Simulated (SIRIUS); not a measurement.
Wanted: the native input for a SIRIUS 7.12.0 run.

| Property | Result |
| --- | --- |
| Task | single point |
| Functional | PBE |
| Potentials or basis | PseudoDojo 0.4.1 PBE standard (scalar relativistic) |
| Cutoff | 1102 eV |
| Density cutoff | 4408 eV |
| k mesh | 5 × 5 × 2 |
| Occupations | fermi-dirac, width 0.05 eV |
| Spin | no spin polarisation |
| Libxc names | ["XC_GGA_X_PBE", "XC_GGA_C_PBE"] |
| Energy tol | 1e-08 Ha |
| Density tol | 1e-06 |
| Mixer | anderson |
| Mixing beta | 0.7 |
| Max scf | 100 |
| Radial cutoff for the potentials' integrals | 6.5 bohr |

The system is Ge2Mo.

```
Ge Mo
1.0
     2.92008    0.00000    0.00000
     0.00000    2.92008    0.00000
     0.00000    0.00000    6.76668
Ge Mo
2 1
Direct
  0.00000 0.00000 0.19090
  0.00000 0.00000 0.80910
  0.00000 0.00000 0.50000
```

The cell was built by a generator and needn't be a form met in nature.

These files were run (other wordings do the same):

sirius.json

```json
{
  "control": {
    "processing_unit": "cpu",
    "verbosity": 2,
    "num_bands_to_print": 31,
    "print_forces": true,
    "print_stress": true
  },
  "parameters": {
    "electronic_structure_method": "pseudopotential",
    "xc_functionals": ["XC_GGA_X_PBE", "XC_GGA_C_PBE"],
    "gk_cutoff": 9.0,
    "pw_cutoff": 18.0,
    "ngridk": [5, 5, 2],
    "shiftk": [0, 0, 0],
    "smearing": "fermi_dirac",
    "smearing_width": 0.0018374661,
    "num_bands": 31,
    "num_mag_dims": 0,
    "num_dft_iter": 100,
    "energy_tol": 1e-08,
    "density_tol": 1e-06
  },
  "iterative_solver": {
    "type": "davidson",
    "min_tolerance": 1e-10
  },
  "mixer": {
    "type": "anderson",
    "beta": 0.7,
    "max_history": 8
  },
  "settings": {
    "tol_ne": 1e-10,
    "pseudo_grid_cutoff": 6.5
  },
  "unit_cell": {
    "lattice_vectors": [
      [1.0, 0.0, 0.0],
      [0.0, 1.0, 0.0],
      [0.0, 0.0, 2.317297149574]
    ],
    "lattice_vectors_scale": 5.5181428826,
    "atom_coordinate_units": "lattice",
    "atom_types": ["Ge", "Mo"],
    "atom_files": {
      "Ge": "Ge.json",
      "Mo": "Mo.json"
    },
    "atoms": {
      "Ge": [
        [0.0, 0.0, 0.19089635],
        [0.0, 0.0, 0.80910365]
      ],
      "Mo": [
        [0.0, 0.0, 0.5]
      ]
    }
  }
}
```

Potentials or basis: PseudoDojo 0.4.1 PBE standard (scalar relativistic).

The run is started by

```bash
$ upf_to_json Ge.upf
$ upf_to_json Mo.upf
$ OMP_NUM_THREADS=1 sirius.scf --input=sirius.json --output=out.json --task=0
```

Results of the run:

```json
{
  "Pressure": "23.4 GPa",
  "Largest force": "7.501 eV/Å",
  "Band gap on the k mesh": "none (metal or under the smearing width)"
}
```

Caveat: the k mesh is coarse (spacing up to 0.46 Å⁻¹), so the values aren't converged; forces of over 1 eV/Å show positions far from the minimum, so gaps and moduli don't describe the material at rest.

Run time: 49 s on 1 thread of Intel(R) Xeon(R) Platinum 8259CL CPU @ 2.50GHz (Skylake/Cascade Lake), on a shared host, peak memory 0.27 GiB.
